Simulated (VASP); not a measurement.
A run of VASP 6.6.1:

File INCAR:

```
PREC = Accurate ; ENCUT = 520
EDIFF = 1E-6 ; ISMEAR = -1
SIGMA = 0.02 ; LREAL = False
LASPH = True ; NELM = 100
ALGO = Normal ; ISIF = 2
LWAVE = False ; LCHARG = True
GGA = PE ; LELF = True
LVHAR = True ; NBANDS = 16
```

File KPOINTS:

```
regular mesh
0
Gamma
  6 6 6
```

File POSCAR:

```
AgI
1.0
    0.0000000000      3.0802159842      3.0802159842
    3.0802159842      0.0000000000      3.0802159842
    3.0802159842      3.0802159842      0.0000000000
Ag I
1 1
Direct
    0.0000000000      0.0000000000      0.0000000000
    0.5000000000      0.5000000000      0.5000000000
```

Potentials or basis: VASP PAW PBE potentials, release 64 (Ag, I).

Command:

```console
$ cat potpaw_PBE.64/Ag/POTCAR potpaw_PBE.64/I/POTCAR > POTCAR
$ mpirun -np 1 vasp_std > vasp.out
```

Hardware: 1 thread of Intel(R) Xeon(R) Platinum 8488C (Sapphire Rapids), with other jobs on the host.

**Question.** How long does it take, and how much memory?

**Answer.** Wall time 8.4 s on 1 thread of Intel(R) Xeon(R) Platinum 8488C (Sapphire Rapids), on a shared host, peak memory 0.17 GiB. Counts: scf iterations 12, k points 16.
